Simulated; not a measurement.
## Bi started on a Mg site in rocksalt MgO, 64 atoms, charge +2

All numbers come from an electronic-structure code (PAW, plane waves, no spin–orbit coupling) at the single k point (¼, ¼, ¼) without its symmetry partners. The atoms were relaxed with PBEsol in a fixed cell; other functionals are single points on those atoms unless said otherwise. The valence top and gap of the host come from its small cell on a dense mesh, with the band extrema sought between the mesh points, lined up by the mean potential, PBEsol gap 4.62 eV, HSE06 gap 6.46 eV. The charge correction uses an assumed dielectric constant of 9.8.

Relaxed structure:

```
CELL_PARAMETERS angstrom
8.42881 0.00000 0.00000
0.00000 8.42881 0.00000
0.00000 0.00000 8.42881
ATOMIC_POSITIONS crystal
O 0.25022 0.00036 0.00030
O 0.24990 0.00043 0.50034
O 0.24993 0.50047 0.00030
O 0.24104 0.50006 0.50002
O 0.74934 0.00050 0.00040
O 0.74963 0.00051 0.50036
O 0.74964 0.50047 0.00043
O 0.75854 0.50078 0.50065
O 0.99975 0.25091 0.00029
O 0.99969 0.25059 0.50035
O 0.99981 0.74997 0.00039
O 0.99986 0.75033 0.50039
O 0.49971 0.25057 0.00028
O 0.49952 0.24168 0.50005
O 0.49983 0.75033 0.00044
O 0.50003 0.75920 0.50062
O 0.99973 0.00042 0.25081
O 0.99980 0.00051 0.74990
O 0.99970 0.50040 0.25049
O 0.99983 0.50047 0.75021
O 0.49972 0.00038 0.25046
O 0.49981 0.00049 0.75021
O 0.49945 0.50018 0.24164
O 0.50008 0.50080 0.75913
O 0.25136 0.25200 0.25192
O 0.25158 0.25226 0.74859
O 0.25153 0.74869 0.25219
O 0.25155 0.74865 0.74852
O 0.74798 0.25226 0.25214
O 0.74796 0.25223 0.74857
O 0.74801 0.74867 0.25214
O 0.74819 0.74887 0.74876
Mg 0.99974 0.00045 0.00035
Mg 0.99977 0.00041 0.50035
Mg 0.99980 0.50047 0.00038
Mg 0.99979 0.50053 0.50036
Mg 0.49982 0.00039 0.00037
Mg 0.49978 0.00046 0.50039
Mg 0.49980 0.50040 0.00036
Mg 0.24834 0.24895 0.00032
Mg 0.24135 0.24204 0.50018
Mg 0.24843 0.75182 0.00034
Mg 0.24152 0.75879 0.50035
Mg 0.75120 0.24910 0.00035
Mg 0.75809 0.24213 0.50037
Mg 0.75121 0.75190 0.00040
Mg 0.75813 0.75880 0.50052
Mg 0.24832 0.00040 0.24889
Mg 0.24838 0.00045 0.75173
Mg 0.24134 0.50032 0.24193
Mg 0.24144 0.50045 0.75872
Mg 0.75113 0.00044 0.24902
Mg 0.75122 0.00053 0.75181
Mg 0.75808 0.50044 0.24205
Mg 0.75815 0.50059 0.75874
Mg 0.99971 0.24901 0.24893
Mg 0.99978 0.24912 0.75170
Mg 0.99975 0.75184 0.24900
Mg 0.99983 0.75190 0.75181
Mg 0.49961 0.24202 0.24195
Mg 0.49974 0.24211 0.75870
Mg 0.49979 0.75874 0.24208
Mg 0.49991 0.75883 0.75874
Bi 0.49975 0.50036 0.50036
```

Chemical potentials μ are those of reference phases of the elements at zero temperature by the same functional (the usual solids, diamond for C, grey Sn, and the molecules H2, N2, O2, F2, Cl2, Br2 and S8).

```csv
functional,E(defect) − E(host) − Σ nμ + q·E_VBM (eV),monopole (eV),alignment (eV),formation energy at E_F = VBM (eV),moment (μB),"wall time, shared host"
PBEsol,1.85,0.99,0.41,3.25,1.0,13 s on NVIDIA H100 (relaxation)
HSE06,0.45,0.99,0.45,1.89,1.0,44 s on NVIDIA H100
```

Question: How does the monopole term follow by hand for this cubic cell?

Answer: q²·α·e²/(4πε₀)/(2εL) with the Madelung constant α = 2.837 and e²/4πε₀ = 14.40 eV·Å: 4 × 2.837 × 14.40 / (2 × 9.8 × 8.429) = 0.99 eV.

HSE06 one-electron levels near the gap (the ten most localised at most), from the host's valence top, not corrected for the charge's images:

| level (eV) | spin | filling | atoms sharing it | element of the atom with most weight |
| --- | --- | --- | --- | --- |
| -0.29 | down | 1.00 | 23.6 | spread |
| -0.29 | down | 1.00 | 23.6 | spread |
| -0.26 | up | 1.00 | 15.9 | O |
| -0.25 | down | 1.00 | 16.3 | O |
| -0.15 | up | 1.00 | 22.9 | spread |
| -0.15 | up | 1.00 | 22.9 | spread |
| -0.14 | down | 1.00 | 23.4 | spread |
| -0.14 | down | 1.00 | 23.4 | spread |
| 1.78 | up | 1.00 | 8.0 | Bi |
| 3.19 | down | 0.00 | 7.8 | Bi |

All elements are taken at their own reference at once; growth conditions shift these energies, within the limits that competing phases set.

One k point and a cell of this size can leave errors of several tenths of an eV in such numbers.
